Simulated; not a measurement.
A crystal relaxed with r2SCAN in a plane-wave code has space group Cm (No. 8) and a = 13.701 Å, b = 3.337 Å, c = 8.268 Å, β = 100.4°.

| atom | site | x | y | z |
| --- | --- | --- | --- | --- |
| Y | 2a | 0.1320 | 0.5000 | 0.4796 |
| Y | 2a | 0.3627 | 0.0000 | 0.5147 |
| Y | 2a | 0.0367 | 0.0000 | 0.8197 |
| Xx | 2a | 0.1992 | 0.5000 | 0.1375 |
| Xx | 2a | 0.3090 | 0.0000 | 0.8698 |
| Xx | 2a | 0.4710 | 0.5000 | 0.1783 |
| O | 2a | 0.1233 | 0.0000 | 0.2734 |
| O | 2a | 0.3302 | 0.5000 | 0.0339 |
| O | 2a | 0.2840 | 0.5000 | 0.3702 |
| O | 2a | 0.4641 | 0.0000 | 0.3238 |
| O | 2a | 0.0242 | 0.5000 | 0.6486 |
| O | 2a | 0.0030 | 0.5000 | 0.0023 |
| O | 2a | 0.1840 | 0.0000 | 0.9819 |
| O | 2a | 0.2060 | 0.0000 | 0.6397 |
| O | 2a | 0.3704 | 0.5000 | 0.7266 |

r2SCAN gives an indirect gap of 4.19 eV, from Γ to Y₂; the least direct gap is 4.46 eV at C₂–Y₂ (0.90 of the way from C₂). With HSE06 the valence top lies at Γ and the conduction bottom at Y₂, 5.29 eV higher; the smallest vertical gap, at C₂–Y₂ (0.90 of the way from C₂), is 5.58 eV. Meshes: r2SCAN 8×8×4, HSE06 4×4×2. r2SCAN's ε∞ is 4.2, 4.4 and 4.4 along x, y and z.

Q: Which element is Xx?
A. Lu
B. La
C. Sc

A: C. Xx is Sc: YScO3 on the sites of the B-type structure (relaxed group Cm). Y has 7 O at 2.21–2.43 Å; Y has 7 O at 2.22–2.54 Å; Y has 6 O at 2.17–2.35 Å; Sc has 7 O at 2.06–2.72 Å; Sc has 7 O at 2.09–2.69 Å; Sc has 6 O at 2.07–2.31 Å; O has 3 Sc at 2.09–2.35 Å and 2 Y at 2.37 Å; O has 4 Sc at 2.08–2.14 Å (further sites aren't listed).

Spin-unpolarised throughout. Whether this structure exists isn't addressed.

The meshes of the hybrids are coarse, so their gaps aren't converged to the digits shown.

For a response run the program warns that the ground state's bands aren't all converged, so ε∞ carries an extra error.

Cost: 7 timed runs behind this (inputs of 15 atoms) needed 9.1 s to 3 min of wall time each (median 70 s), on one NVIDIA H100 GPU, with 2 threads of AMD EPYC 7R13 (Zen 3). Among them: r2SCAN single point, 20 s; r2SCAN relaxation, 55 s; HSE06 single point, 93 s. The times give a sense of scale, and aren't a controlled comparison. The hosts were shared with other jobs. The program was a development build.
